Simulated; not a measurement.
CdBr2 built on the fluorite prototype, relaxed with r2SCAN. The symmetry is Fm-3m (No. 225, cubic); a = 6.941 Å in the conventional setting, 27.86 Å³ an atom. Cd is surrounded by 8 Br at 3.01 Å; Br is surrounded by 4 Cd at 3.01 Å.

The axes x, y and z are those of this cell:
```
Cd Br
1.0
     0.00000    3.47043    3.47043
     3.47043    0.00000    3.47043
     3.47043    3.47043    0.00000
Cd Br
1 2
Cartesian
  0.0000 0.0000 0.0000
  1.7352 1.7352 1.7352
  5.2056 5.2056 5.2056
```

Unstrained: PBE gives an indirect gap of 0.314 eV, from X to Γ; the least direct gap is 1.230 eV at Γ. r2SCAN gives an indirect gap of 0.925 eV, from X to Γ; the least direct gap is 1.854 eV at Γ. HSE06 gives an indirect gap of 1.408 eV, from X to Γ; the least direct gap is 2.394 eV at Γ. Meshes: PBE 6×6×6, r2SCAN 6×6×6, HSE06 4×4×4. Strains are changes of length per length. After each strain the atoms were relaxed again with r2SCAN within the symmetry that the strain leaves, so tilts or polar shifts that break it weren't tested; points keep the names that they have in the unstrained zone. Spin-unpolarised throughout. Whether this structure exists isn't addressed.

Task: Apply uniaxial -3.57 % along x, other directions held. How far does the gap move, against the unstrained cell?

Result: PBE: the gap goes from 0.314 to 0.183 eV (-0.131 eV). r2SCAN: the gap goes from 0.925 to 0.798 eV (-0.127 eV). HSE06: the gap goes from 1.408 to 1.286 eV (-0.122 eV). The r2SCAN energy rises by 13.2 meV an atom.

Task: Apply uniaxial -4.03 % along z, other directions held. How far does the gap move, against the unstrained cell?

Result: PBE: the gap goes from 0.314 to 0.160 eV (-0.154 eV). r2SCAN: the gap goes from 0.925 to 0.776 eV (-0.149 eV). HSE06: the gap goes from 1.408 to 1.265 eV (-0.143 eV). The r2SCAN energy rises by 17.1 meV an atom.

The runs are scalar-relativistic, without spin-orbit coupling.

The meshes of the hybrids are coarse, so their gaps aren't converged to the digits shown.

Wall-clock times with 3 atoms in the input: PBE single point (3 runs), 2.3 to 8 s each; r2SCAN single point (3 runs), 5 to 15 s each; HSE06 single point (3 runs), 44 s to 3.9 min each. They ran on 2 to 4 threads of Arm Neoverse N1 (where recorded). Each time covers all that its run computed. Some hosts were shared, and the program was a development build.
